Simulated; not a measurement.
An input:

```yaml
crystal:
  lattice:
    - [2.3484326893, 0.0, 0.0]
    - [0.0, 2.3484326893, 0.0]
    - [0.0, 0.0, 2.3484326893]
  atoms:
    - { symbol: Cr, position: [0.0, 0.0, 0.0], spin: 1.5 }
hamiltonian:
  xc: revpbe
  pseudopotentials:
    kind: paw
    paw:
      Cr: "pseudopotentials/Cr.paw"
basis:
  ecutwfc: 420
  fft_grid_basis: typed
kpoints:
  mp_grid: { grid: [13, 13, 13], shift: [0, 0, 0] }
magnetization:
  spin_polarized: true
scf:
  occupations: { method: fermi_dirac, width: 0.05 }
relax:
  max_steps: 60
  f_tol: 0.01
  cell: {}
```

Terminal output

```
Engine: dft, aarch64-unknown-linux-gnu
Pseudopotentials: kind: paw
Pseudopotential: Cr, paw, valence charge 14, recommended cutoff 420 eV (normal) 
Functional definition: revPBE
  parameter kappa = 1.245
  parameter beta = 0.06672455060314922
  exchange = pbe_x(kappa = kappa, mu = beta*pi^2/3)
  correlation = pbe_c(beta = beta)
Crystal: 1 atoms, lattice volume = 12.952 Å³
Basis set: ecut = 420 eV, 251 PW (Γ), exchange–correlation on 32×32×32 points (8 copies of the dense FFT grid, shifted against one another)
Bands: 12, of which v1, the nominal top of the filled ones, is band 7 counted from 1 (6 counted from 0)
Symmetry: 48 space group operations
Space group: Pm-3m (ITA 221), of the structure as read, at distance tolerance 2.3e-5 Å
Magnetic group: BNS 221.92 (UNI 1594), of the structure as read, at distance tolerance 2.3e-5 Å
k-points: 84 of 2197
Non-local potential: Cr, projectors of the file, l = 0: 3, l = 1: 2, l = 2: 3, l = 3: 1
PAW form: soft (Blöchl's): semilocal exchange-correlation on the pseudo side does not see the compensation charge
PAW frozen core: Cr, regenerated for the run's functional, and the local potential with it (the file was generated under x = pbe(κ = 0.804, μ = 0.2195149727645171), c = pbe(β = 0.06672455060314922))
PAW one-centre angular grid: Cr, 590 points (default); XC on 64 Gauss nodes
Initial density: superposition of atomic densities (chi_scale 0.1, normalization cell)
Starting moments: Σ|m| = 1.5 μB on 1 of 1 site
Initial wavefunctions: pseudopotential atomic-orbital guess
Functional: x = revpbe(κ = 1.245, μ = 0.2195149727645171), c = pbe(β = 0.06672455060314922)
SCF iter   1: F=—  HF=-3381.154360 eV  |F-HF|=—  |Δ(HF+E_count)|=         —  Δρ=1.29e-1 (↑1.29e-1 ↓6.12e-2)  dr2=3.61e0  dr2_m=2.29e-1  M=0.875 μB ∫|m|=0.880 μB  β_m=0.30  ethr=3.10e-3  ⟨swp⟩=3.7  Hψ=9312  notcnv=0
Mixer restart at iter 1: flushing history
SCF iter   2: F=—  HF=-3380.018451 eV  |F-HF|=—  |Δ(HF+E_count)|=    1.14e0  Δρ=7.40e-2 (↑7.40e-2 ↓3.41e-2)  dr2=1.08e0  dr2_m=1.15e-1  M=0.836 μB ∫|m|=0.842 μB  β_m=0.46  ethr=3.10e-3  ⟨swp⟩=3.0  Hψ=5162  notcnv=0  defer=82
SCF iter   3: F=—  HF=-3379.737615 eV  |F-HF|=—  |Δ(HF+E_count)|=   2.81e-1  Δρ=2.61e-2 (↑2.38e-2 ↓2.61e-2)  dr2=2.35e-2  dr2_m=5.74e-2  M=0.643 μB ∫|m|=0.656 μB  β_m=0.73  ethr=3.10e-3  ⟨swp⟩=3.0  Hψ=3928  notcnv=0  defer=82
SCF iter   4: F=—  HF=-3379.968177 eV  |F-HF|=—  |Δ(HF+E_count)|=         —  Δρ=4.89e-2 (↑4.89e-2 ↓4.19e-2)  dr2=5.64e-3  dr2_m=2.44e-1  M=0.098 μB ∫|m|=0.110 μB  β_m=0.73  ethr=1.68e-4  ⟨swp⟩=2.3  Hψ=5107  notcnv=0  defer=56
Mixer restart at iter 4: flushing history
...
SCF iter   3: F=—  HF=-3379.932803 eV  |F-HF|=—  |Δ(HF+E_count)|=   4.20e-9  Δρ=9.14e-7 (↑7.29e-7 ↓9.14e-7)  dr2=3.00e-10  dr2_m=1.85e-12  M=-0.000 μB ∫|m|=0.000 μB  β_m=0.53  ethr=1.00e-12  ⟨swp⟩=2.5  Hψ=3123  notcnv=0
SCF iter   4: F=—  HF=-3379.932803 eV  |F-HF|=—  |Δ(HF+E_count)|=   2.09e-9  Δρ=5.27e-7 (↑4.40e-7 ↓5.27e-7)  dr2=1.17e-10  dr2_m=5.10e-13  M=-0.000 μB ∫|m|=0.000 μB  β_m=0.76  ethr=1.00e-12  ⟨swp⟩=2.0  Hψ=3102  notcnv=0
SCF iter   5: F=—  HF=-3379.932803 eV  |F-HF|=—  |Δ(HF+E_count)|=   1.62e-9  Δρ=1.07e-7 (↑1.07e-7 ↓1.02e-7)  dr2=4.91e-12  dr2_m=1.46e-15  M=0.000 μB ∫|m|=0.000 μB  β_m=0.88  ethr=1.00e-12  ⟨swp⟩=2.0  Hψ=3104  notcnv=0
SCF iter   6: F=-3379.932803 eV  HF=-3379.932803 eV  |F-HF|=9.09e-13  |Δ(HF+E_count)|=  2.73e-11  Δρ=6.43e-8 (↑6.43e-8 ↓6.12e-8)  dr2=1.84e-12  dr2_m=3.43e-16  M=0.000 μB ∫|m|=0.000 μB  ethr=1.00e-12  ⟨swp⟩=3.0  Hψ=6660  notcnv=0
the starting moments were not kept: the SCF closed with an absolute magnetisation of 2.0e-8 μB, where they sum to 1.5 μB in size (1 site). That is at most 0.1 of that sum. Measured as dr2_m measures the in/out step, that magnetisation stands 4.4e-16 eV from none, at or under the dr2_threshold of 1.0e-11 eV: it is no larger than a step whose dr2_m would equal this threshold.
SCF 4 converged in 6 iterations: F = -3379.932803 eV  dr2 = 1.84e-12
relax step   4: F+E_penalty+E_count = -3379.93280273 eV  Δ(F+E_penalty+E_count) = -1.810e-5 eV  max|allowed force component| = 0.000e0 eV/Å  Δτ_max = 0.0000 Å  P = +0.000 GPa  Ω = 12.989 Å³  stress off target by 4.09e-4 GPa  SCF on the basis re-selected at this cell (its energy is not comparable with the rows above)  (6 SCF iters)
basis re-selected at this cell: Δ(F+E_penalty+E_count) = -1.810e-5 eV, ΔP = -0.001 GPa vs the last step (what re-selecting the basis moved, of the pressure what is left beyond the Pulay correction that the steps carried, after the strain that the cell walked since its last selection, with what the two solves' SCF thresholds leave and, on support functions, any second-order correction that the steps lacked; it is no measure of the basis error at this ecutwfc). This SCF's stress stands 4.09e-4 GPa from its target on what of the cell is left free (relax.cell.stress_tol is 5.00e-2 GPa) and its largest allowed force component is 0.00e0 eV/Å (relax.f_tol is 1.00e-2 eV/Å): within both
SCF converged after 6 iterations
Magnetization: 0.0000 μB (7.0000 up, 7.0000 down)
Absolute magnetization: 0.0000 μB (∫|ρ↑−ρ↓|, with the PAW one-centre terms)
Spin contamination: 0.0000 ħ² per cell (⟨S²⟩ above its minimum at these occupations)
Per-site moments (μB) at R_I (Å): [(1.8876487962571467e-8, 0.9696534941999498)]
Free energy (F): -3379.932803 eV
Harris-Foulkes:  -3379.932803 eV  (|F-HF|=9.09e-13)
Internal energy: -3379.923534 eV  (E = F + TS)
E sigma→0 (E₀):  -3379.928168 eV
Entropy (-TS):   -0.009269 eV (-9.269 meV/atom)
Fermi energy:    17.112091 eV
--- Per-component energies (eV) ---
  E_band       = -175.128859
  E_kinetic    = 344.189284
  E_local      = -1344.037757  (includes V_loc(G=0)·N_el)
  E_nonlocal   = 80.628515
  E_hartree    = 582.242474
  E_xc         = -139.386143
  E_vxc        = -177.589501  (∫ρ·V_xc dr)
  E_paw        = -1200.227825  (= ΣΔE_a)
  E_vpaw       = -242.804784  (= ΣTr[D̂ρ^β])
  E_aug_tail   = 0.000372  (compensation charges beyond the density's cutoff)
  E_ewald      = -1703.296029
  E_core_change = -0.036424  (= ΣΔE_core)
  E_smearing   = -0.009269  (= −TS)
  E_closure    = 0.000000  (closes the sum)
  Σ components = -3379.932803   (vs F -3379.932803, Δ=0.00e0)
--- Forces (eV/Å), atoms counted from 1 ---
  atom   1  Cr     0.00000000    -0.00000000     0.00000000
  max |Σ_I F_I| component: 2.47e-32 eV/Å
--- Stress (GPa, compression-positive) ---
        0.000409      -0.000000      -0.000000
       -0.000000       0.000409       0.000000
       -0.000000       0.000000       0.000409
  P = ⅓ Tr σ = 0.0004 GPa (0.004 kbar)
--- Relaxed structure (3 steps of the walk, 3 accepted, 1 SCFs on fresh bases) ---
  F+E_penalty+E_count = -3379.93280273 eV   max|allowed force component| = 0.000e0 eV/Å   (the final SCF, on the basis selected at the relaxed cell)
  cell:  # Å, volume = 12.9891 Å³
    - [2.3506751374544237, -3.209883240645393e-35, -1.6049416203226965e-35]
    - [-2.407412430484045e-35, 2.3506751374544237, 0.0]
    - [-1.6049416203226965e-35, 0.0, 2.3506751374544237]
  atoms:
    - { symbol: Cr, position: [0.0, 0.0, 0.0] }
```

The revPBE relaxation behind this took 5.7 s of wall time on 2 threads of Arm Neoverse V1. The host was shared with other jobs. The program was a development build.
